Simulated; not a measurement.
A relaxation of cell and atoms of MgZnO2 as one 4-atom ordering (P3m1) on the wurtzite lattice with a PAW code, at the level r2SCAN. It starts from the PBE minimum.

```yaml
crystal:
  lattice:
    - [3.2982676364, 0.0, 0.0]
    - [-1.6491338182, 2.8563835616, 0.0]
    - [0.0, 0.0, 5.2038040771]
  atoms:
    - { symbol: Mg, position: [0.3333333333, 0.6666666667, -0.0086449505] }
    - { symbol: Zn, position: [0.6666666667, 0.3333333333, 0.4982661163] }
    - { symbol: O, position: [0.3333333333, 0.6666666667, 0.3768716029] }
    - { symbol: O, position: [0.6666666667, 0.3333333333, 0.8835072312] }
kpoints:
  mp_grid: { grid: [12, 12, 4] }
hamiltonian:
  xc: r2scan
scf:
  occupations: { method: fermi_dirac, width: 0.02 }
relax:
  f_tol: 0.005
  cell: {}
```

The trajectory has 5 recorded frames, each with positions in Å and forces in eV/Å. The last, and any step after a large change of cell, is solved on a basis re-selected at its cell; pressure is positive in compression.

Step 1: energy 0.0 meV/atom from step 1, largest force component 0.100 eV/Å, pressure -4.75 GPa
```xyz
4
Lattice="3.2983 0.0000 0.0000 -1.6491 2.8564 0.0000 0.0000 0.0000 5.2038" Properties=species:S:1:pos:R:3:forces:R:3 pbc="T T T"
Mg    0.0000    1.9043   -0.0450    0.0000    0.0000    0.0254
Zn    1.6491    0.9521    2.5929    0.0000    0.0000   -0.0116
O     0.0000    1.9043    1.9612    0.0000    0.0000    0.0860
O     1.6491    0.9521    4.5976    0.0000    0.0000   -0.0995
```

Problem. Estimate where the relaxation ends.

Solution.
Step 2: energy -5.4 meV/atom from step 1, largest force component 0.026 eV/Å, pressure -2.45 GPa
```xyz
4
Lattice="3.2796 0.0000 0.0000 -1.6398 2.8402 0.0000 0.0000 0.0000 5.1653" Properties=species:S:1:pos:R:3:forces:R:3 pbc="T T T"
Mg    0.0000    1.8935   -0.0443    0.0000    0.0000    0.0026
Zn    1.6398    0.9467    2.5712    0.0000    0.0000   -0.0063
O     0.0000    1.8935    1.9509    0.0000    0.0000    0.0262
O     1.6398    0.9467    4.5614    0.0000    0.0000   -0.0225
```

Step 3: energy -7.2 meV/atom from step 1, largest force component 0.011 eV/Å, pressure +0.16 GPa
```xyz
4
Lattice="3.2596 0.0000 0.0000 -1.6298 2.8229 0.0000 0.0000 0.0000 5.1266" Properties=species:S:1:pos:R:3:forces:R:3 pbc="T T T"
Mg    0.0000    1.8819   -0.0446    0.0000    0.0000   -0.0050
Zn    1.6298    0.9410    2.5501    0.0000    0.0000   -0.0068
O     0.0000    1.8819    1.9381    0.0000    0.0000    0.0012
O     1.6298    0.9410    4.5280    0.0000    0.0000    0.0105
```

Step 4: energy -7.2 meV/atom from step 1, largest force component 0.003 eV/Å, pressure 0.00 GPa
```xyz
4
Lattice="3.2607 0.0000 0.0000 -1.6303 2.8238 0.0000 0.0000 0.0000 5.1291" Properties=species:S:1:pos:R:3:forces:R:3 pbc="T T T"
Mg    0.0000    1.8826   -0.0447    0.0000    0.0000   -0.0026
Zn    1.6303    0.9413    2.5513    0.0000    0.0000   -0.0030
O     0.0000    1.8826    1.9389    0.0000    0.0000    0.0028
O     1.6303    0.9413    4.5305    0.0000    0.0000    0.0029
```

Step 5: energy -7.0 meV/atom from step 1, largest force component 0.003 eV/Å, pressure +0.01 GPa
```xyz
4
Lattice="3.2607 0.0000 0.0000 -1.6303 2.8238 0.0000 0.0000 0.0000 5.1291" Properties=species:S:1:pos:R:3:forces:R:3 pbc="T T T"
Mg    0.0000    1.8826   -0.0447    0.0000    0.0000   -0.0026
Zn    1.6303    0.9413    2.5513    0.0000    0.0000   -0.0030
O     0.0000    1.8826    1.9389    0.0000    0.0000    0.0029
O     1.6303    0.9413    4.5305    0.0000    0.0000    0.0029
```

The walk took 4 steps and changed the volume by -3.7 %. The last SCF, on a fresh basis, lies 7.0 meV an atom below the first. Final cell: it is trigonal, P3m1 (No. 156); conventional cell a = 3.261 Å, c = 5.129 Å, 11.81 Å³ an atom. Mg is surrounded by 4 O at 1.96–1.98 Å; Zn is surrounded by 4 O at 1.98 Å; O is surrounded by 3 Zn at 1.98 Å and 1 Mg at 1.98 Å; O is surrounded by 3 Mg at 1.96 Å and 1 Zn at 1.98 Å.

Command: `dft run input.yaml --threads 2 --pin off --max-ram 2211MiB --backend cpu --events-out ev --progress --plain --runs-dir out`. It took 39 s on 2 threads of Arm Neoverse V1, on a shared host; peak host memory 0.52 GiB.

Simulation only: spin-unpolarised, and no claim that this is the phase found in nature.
